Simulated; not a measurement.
# BeCl2: single run

Input:

```yaml
crystal:
  lattice:
    - [0.0, 0.0, 5.172152]
    - [5.163581, 0.0, 0.0]
    - [2.581791, 4.849053, -2.586076]
  atoms:
    - { symbol: Cl, position: [0.11811, 0.1032, 0.23622] }
    - { symbol: Cl, position: [0.88189, 0.8968, 0.76378] }
    - { symbol: Cl, position: [0.38189, 0.33942, 0.76378] }
    - { symbol: Cl, position: [0.61811, 0.66058, 0.23622] }
    - { symbol: Be, position: [0.25, 0.0, 0.0] }
    - { symbol: Be, position: [0.75, 0.0, 0.0] }
  symmetry: { tolerance: 0.0003 }
kpoints:
  mp_grid: { grid: [4, 4, 4], shift: [0, 0, 0] }
magnetization:
  spin_polarized: false
scf:
  occupations: { method: fermi_dirac, width: 0.01 }
hamiltonian:
  pseudopotentials: { kind: paw }
  xc: pbe
basis:
  ecutwfc: 420
output:
  forces: true
  stress: true
  eigenvalues: true
```

The command:

```bash
dft run input.yaml --threads 1 --pin off --max-ram 2560MiB --backend cpu --events-out ev --progress --plain --runs-dir out
```

Origin of the cell: a known structure type with other elements, at an estimated volume, so it need not be a known compound.

Output (shortened):

```
SCF iter   1: F=—  HF=-4511.895099 eV  Δρ=7.63e-4  dr2=4.36e-4
SCF iter   2: F=—  HF=-4511.894632 eV  Δρ=4.58e-4  dr2=3.69e-4  defer=29
SCF iter   3: F=—  HF=-4511.894582 eV  Δρ=2.73e-4  dr2=8.89e-5  defer=11
SCF iter   4: F=—  HF=-4511.894652 eV  Δρ=4.86e-5  dr2=4.41e-6  defer=11
SCF iter   5: F=—  HF=-4511.894653 eV  Δρ=1.48e-5  dr2=5.39e-7  defer=11
SCF iter   6: F=-4511.894653 eV  HF=-4511.894653 eV  Δρ=3.77e-6  dr2=5.14e-8
SCF 1 converged in 6 iterations: F = -4511.894653 eV  dr2 = 5.14e-8
SCF converged after 6 iterations
Free energy (F): -4511.894653 eV
Harris-Foulkes:  -4511.894653 eV  (|F-HF|=4.00e-8)
Internal energy: -4511.894653 eV  (E = F + TS)
E sigma→0 (E₀):  -4511.894653 eV
Fermi energy:    3.900285 eV
--- Per-component energies (eV) ---
  E_band       = -127.271872
  E_kinetic    = 681.432507
  E_local      = -1094.363006  (includes V_loc(G=0)·N_el)
  E_nonlocal   = 122.477757
  E_hartree    = 340.133081
  E_xc         = -466.109954
  E_vxc        = -527.141715  (∫ρ·V_xc dr)
  E_paw        = -2755.916708  (= ΣΔE_a)
  E_vpaw       = 10.055608  (= ΣTr[D̂ρ^β])
  E_aug_tail   = 0.000355  (compensation charges beyond the density's cutoff)
  E_ewald      = -1339.548685
  E_smearing   = -0.000000  (= −TS)
  Σ components = -4511.894653   (vs F -4511.894653, Δ=0.00e0)
--- Forces (eV/Å), atoms counted from 1 ---
  atom   1  Cl    -0.583951    -0.600853    -0.000000
  atom   2  Cl     0.583951     0.600853    -0.000000
  atom   3  Cl    -0.583951     0.600854    -0.000000
  atom   4  Cl     0.583951    -0.600854     0.000000
  atom   5  Be     0.000000     0.000000     0.000000
  atom   6  Be     0.000000     0.000000     0.000000
  max |Σ_I F_I| component: 1.11e-16 eV/Å
--- Stress (GPa, compression-positive) ---
       -1.253381       0.000000      -0.000000
        0.000000      -1.165086       0.000000
       -0.000000       0.000000      -0.484975
  P = ⅓ Tr σ = -0.9678 GPa (-9.678 kbar)
```

It ran for 1.4 s of wall time on 1 CPU thread(s) of a shared host, from the program's own first density.
